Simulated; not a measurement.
AlGaAs2, ordered on the zincblende lattice (P-4m2) with 4 atoms a cell, relaxed with r2SCAN, was run in a PAW code under altered settings. All numbers are computed, without spin polarisation but where a row says otherwise.

```yaml
crystal:
  lattice:
    - [4.01551, 0.00000, 0.00000]
    - [0.00000, 4.01551, 0.00000]
    - [0.00000, 0.00000, 5.66230]
  atoms:
    - { symbol: Al, position: [0.00000, 0.00000, 0.00000] }
    - { symbol: As, position: [0.00000, 0.50000, 0.24927] }
    - { symbol: Ga, position: [0.50000, 0.50000, 0.50000] }
    - { symbol: As, position: [0.50000, 0.00000, 0.75073] }
```

The base run's other keys:
```yaml
kpoints:
  mp_grid: { grid: [4, 4, 4] }
hamiltonian:
  xc: pbesol
scf:
  occupations: { method: fixed }
  n_extra_bands: 5
```

It takes 7 iterations with 1795 plane waves at 420 eV and 18 k points, and leaves a mean stress of -0.13 GPa. The gap over this mesh is 0.985 eV. It ran on 4 threads of Arm Neoverse N1, with other jobs on the host.

Outcomes, with energy and stress as changes against the base:
```csv
setting,outcome,ΔF (meV/atom),Δ mean stress (GPa),gap on the mesh (eV),iterations,wall time
hamiltonian.dispersion: d3bj,converged,-291,-2.01,0.985,7,2.7 s
"kpoints.mp_grid.grid: [5, 5, 5]",converged,-17.5,-0.06,0.990,7,3 s
hamiltonian.xc: r2scan (cutoff then 500 eV),converged,–,+0.21,1.464,8,5.8 s
scf.occupations: gaussian 0.05,converged,0.0,0.00,0.985,7,2.6 s
basis.ecutwfc: 900,converged,-0.9,0.00,0.985,7,6.2 s
basis.ecutwfc: 600,converged,-0.8,0.00,0.985,7,4.1 s
scf.mixing.preconditioner: resta,converged,0.0,0.00,0.985,7,2.6 s
scf.mixing.preconditioner: none,converged,0.0,0.00,0.985,7,2.6 s
crystal.symmetry.detect: false,converged,0.0,0.00,0.985,7,4.8 s
scf.occupations: methfessel_paxton 0.001,converged,0.0,0.00,0.985,7,2.8 s
basis.ecutwfc: 500,converged,-0.6,0.00,0.985,7,3.2 s
basis.xc_grid: 1,converged,0.0,0.00,0.985,7,2.6 s
scf.occupations: fermi_dirac 0.05,converged,0.0,0.00,0.985,7,2.5 s
basis.ecutwfc: -100,refused,–,–,–,–,0.17 s
```
A dash marks a value that wasn't obtained or can't be compared. Stress is positive in compression. The base took 3.3 s.

- hamiltonian.dispersion: d3bj. The free energy moves by -291 meV an atom, the mean stress by -2.01 GPa and the gap on the mesh by 0.000 eV (to 0.985). A pairwise correction adds to energy, forces and stress and leaves the bands alone.
- kpoints.mp_grid.grid: [5, 5, 5]. The free energy moves by -17.5 meV an atom, the mean stress by -0.06 GPa (single components by up to 0.3) and the gap on the mesh by +0.005 eV (to 0.990). The difference shows how far the base mesh is converged.
- hamiltonian.xc: r2scan. The cutoff follows the functional, from 420 to 500 eV. The mean stress moves by +0.21 GPa and the gap on the mesh by +0.479 eV (to 1.464). It's another functional on the same cell, so totals aren't comparable.
- basis.ecutwfc: -100. It is rejected at once. Error: invalid value for `basis.ecutwfc`: must be finite and > 0; got -100 eV

Within 1 meV an atom, 0.1 GPa and 0.005 eV of the base stay: scf.occupations: gaussian 0.05; basis.ecutwfc: 900; basis.ecutwfc: 600; scf.mixing.preconditioner: resta; scf.mixing.preconditioner: none; crystal.symmetry.detect: false; scf.occupations: methfessel_paxton 0.001; basis.ecutwfc: 500; basis.xc_grid: 1; scf.occupations: fermi_dirac 0.05.

The runs are scalar-relativistic, without spin-orbit coupling.
